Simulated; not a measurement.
## Is this Si structure a true minimum?

The cell was found from a structure generator's guess, not taken from experiment.

Computed with an electronic-structure code, DFT PBE, scalar-relativistic, plane waves, PAW. Settings: cutoff 420 eV, Γ-centred mesh 18×18×10 on the computed 3-atom cell, Gaussian smearing of 0.10 eV; no spin polarisation.

The cell below (3 atoms, space group P-6m2 (No. 187)) is relaxed within its symmetry.

```
CELL_PARAMETERS angstrom
3.56427 0.00000 0.00000
-1.78213 3.08674 0.00000
0.00000 0.00000 5.11614
ATOMIC_POSITIONS crystal
Si 0.66667 0.33333 0.73582
Si 0.66667 0.33333 0.26418
Si 0.00000 0.00000 0.00000
```

For the test a repeat of it with 6 atoms (edges 3.56, 5.12, 6.17 Å) was strained at random (σ = 1.5 % a component), the atoms were moved at random (σ = 0.15 Å), and all was relaxed again on a coarse 6×4×4 mesh (in the run’s order of axes) with 0.20 eV smearing, with no symmetry imposed.

Question: What happens?

Answer: It doesn't return. The energy falls by 57 meV/atom on that mesh, the volume changes by -9.1 %, and the end has space group C2 (No. 5) at a loose tolerance. Relaxed again on a 12×6×8 mesh with 0.10 eV smearing, the new structure lies 56 meV/atom below the first (mesh in the axes of the run's cell; the cell below is made exact in the group named). Space group Fmm2 (No. 42), orthorhombic, a = 3.546 Å, b = 9.209 Å, c = 6.239 Å. Si on a site of symmetry m is surrounded by 5 Si at 2.44–2.53 Å and 1 Si at 2.79 Å; Si on a site of symmetry mm2 has 6 Si at 2.44–2.52 Å.

```
Si
1.0
     0.00000    4.60465    3.11927
     1.77301    0.00000    3.11927
     1.77301    4.60465    0.00000
Si
3
Cartesian
  1.7730 6.0012 3.5991
  1.7730 3.2081 3.5991
  1.7730 4.6047 1.5967
```

Wall times, where recorded: PBE single point (6 atoms), 6 s; PBE cell relaxation (3 runs, 3 to 6 atoms), 51 s to 4 min each. They ran on one thread of Arm Neoverse V1. Launch command: `dft run input.yaml --threads 1 --pin off --max-ram 2560MiB --backend cpu --events-out ev --progress --plain --runs-dir out`. This isn't a like-for-like benchmark. The hosts were shared with other jobs. The program was a development build.
